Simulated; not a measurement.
MgSe in the zincblende structure, relaxed with r2SCAN: space group F-43m (No. 216), cubic; a = 5.947 Å in the conventional setting, 26.29 Å³ an atom. Around Mg lie 4 Se at 2.58 Å; around Se lie 4 Mg at 2.58 Å. The cell was then strained (x, y and z are the cube axes), with the atoms relaxed again; stress is positive in compression. These are computed values for a spin-unpolarised cell that may be hypothetical; none is a measurement.

- Uniaxial -0.71 % along x, other directions held: r2SCAN's stress changes by +0.45 GPa along the strain and +0.31 GPa across it.
- Isotropic +0.5 % on every length: the pressure changes by -0.72 GPa, and the HSE06 gap (Γ) goes from 3.620 to 3.550 eV.
- Epitaxial strain of -1.34 % in the (001) plane: the free normal strain is +1.78 % and the in-plane stress changes by +0.67 GPa.
- Uniaxial strain of +1.92 % along [111], atoms relaxed: the xy stress changes by -0.342 GPa.

**Estimate C₁₁, C₁₂ and the bulk modulus from the uniaxial step.** With compression positive, C₁₁ ≈ −Δσ∥/ε = (-0.45)/(-0.0071) = 63 GPa and C₁₂ ≈ (-0.31)/(-0.0071) = 44 GPa; B = (C₁₁ + 2C₁₂)/3 = 50 GPa. A one-sided step carries third-order terms: it reads high by some per cent.

**What bulk modulus does the isotropic step give?** Δ ln V = 3 ln(1.0050) = +0.0150, so B ≈ −ΔP/Δ ln V = 48 GPa, against 50 GPa from C₁₁ and C₁₂; one-sided steps of finite size carry third-order terms.

**Give the volume deformation potential of that gap and its pressure coefficient.** a_V = ΔE_g/Δ ln V = (-0.070)/(+0.0150) = -4.68 eV; dE_g/dP = −a_V/B = +97 meV/GPa, with HSE06's gap and r2SCAN's modulus.

**What do the film's normal strain and stress say about the elastic constants?** ε⊥/ε∥ = (+0.0178)/(-0.0134) = -1.33, which linear elasticity sets to −2C₁₂/C₁₁ = -1.38 from the uniaxial step. The biaxial modulus is M = −Δσ/ε∥ = 50 GPa (C₁₁ + C₁₂ − 2C₁₂²/C₁₁ = 47 GPa).

**How much elastic energy does the film store, with 26.29 Å³ an atom?** u = M ε∥² = −Δσ ε∥ = -0.67 × (-0.0134) = 0.0090 GPa, and 1 GPa Å³ is 6.2415 meV: 1.47 meV an atom. The total energies of the two runs differ by 1.45 meV an atom.

**Estimate C₄₄.** A strain ε along [111] has ε_xy = ε/3 = +0.00640, an engineering shear of 2ε/3, so C₄₄ ≈ −Δσ_xy/(2ε/3) = 27 GPa, atoms relaxed.

Spin-orbit coupling is left out.

The meshes of the hybrids are coarse, so their gaps aren't converged to the digits shown.

Wall time of the runs with 2 atoms in the input: r2SCAN single point (5 runs), 2.6 to 3.8 s each; HSE06 single point (2 runs), 34 to 38 s each. They ran on 4 threads of Arm Neoverse V1 (where recorded). Launch command of the longest: `dft run input.yaml --threads 4 --pin off --max-ram 4608MiB --backend cpu --events-out ev --progress --plain --runs-dir out`. Each time covers all that its run computed. Some hosts were shared, so the times are rough. The program was a development build.
